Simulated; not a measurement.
# Mg2Si: a single-point run

Wanted: a converged single-point run for Mg2Si, and a check of what comes out. The structure is shown as the input types it.

Computed with an electronic-structure code (density functional or hybrid calculation with the settings of its input, plane waves (as first typed), unless a step's input says otherwise).

4 further runs of the same task are left out: 1 for a known fault of the program, 3 that didn't finish.

## Step 1: The starting structure

Symmetry: Fm-3m, No. 225, cubic system. Conventional cell: a = 6.338 Å, b = 6.338 Å, c = 6.338 Å, α = 90.00°, β = 90.00°, γ = 90.00°. Around Si (site symmetry m-3m) lie 8 Mg at 2.74 Å. Around Mg (site symmetry -43m) lie 4 Si at 2.74 Å.

Coordinates:

```cif
data_structure
_symmetry_space_group_name_H-M 'Fm-3m'
_symmetry_Int_Tables_number 225
_cell_length_a 6.3379
_cell_length_b 6.3379
_cell_length_c 6.3379
_cell_angle_alpha 90.000
_cell_angle_beta 90.000
_cell_angle_gamma 90.000
_cell_volume 254.59
loop_
_atom_site_label
_atom_site_type_symbol
_atom_site_symmetry_multiplicity
_atom_site_Wyckoff_symbol
_atom_site_fract_x
_atom_site_fract_y
_atom_site_fract_z
_atom_site_occupancy
Si1 Si 4 a 0.00000 0.00000 0.00000 1
Mg1 Mg 8 c 0.25000 0.75000 0.75000 1
```

## Step 2: The run

The input, input.yaml:

```yaml
crystal:
  lattice:
    - [0.0, 3.1689631853, 3.1689631853]
    - [3.1689631853, 0.0, 3.1689631853]
    - [3.1689631853, 3.1689631853, 0.0]
  atoms:
    - { symbol: Si, position: [0.0, 0.0, 0.0] }
    - { symbol: Mg, position: [0.25, 0.25, 0.25] }
    - { symbol: Mg, position: [0.75, 0.75, 0.75] }
kpoints:
  mp_grid: { grid: [2, 4, 6] }
hamiltonian:
  xc: pbe
scf:
  occupations: { method: fixed }
  n_extra_bands: 4
output:
  forces: true
  stress: true
  eigenvalues: true
```

Launch:

```
$ dft run input.yaml --threads 4 --pin off --max-ram 3686MiB --backend cpu --events-out ev --progress --plain --runs-dir out
```

What happens when this is run?

The program finished normally, with warnings (symmetry narrowed by mesh). Its log warns: «crystal.symmetry: narrowed to the stabiliser of the k-point mesh — unitary ops 48 → 4; excluded 44 operations that carry a point of the 2×4×6 mesh (shift [0, 0 ...»

In the input, kpoints.mp_grid.grid is [2, 4, 6]. The mesh has lower symmetry than the crystal, so equivalent directions are sampled differently.

The test: set kpoints.mp_grid.grid to [6, 6, 6].

Time and hardware: of two timed runs behind this (inputs of 3 atoms), the shorter took 2.3 s of wall time and the longer 3.3 s, on 4 threads (processor not recorded). Of these: PBE single point, 3.3 s. The program was a development build.
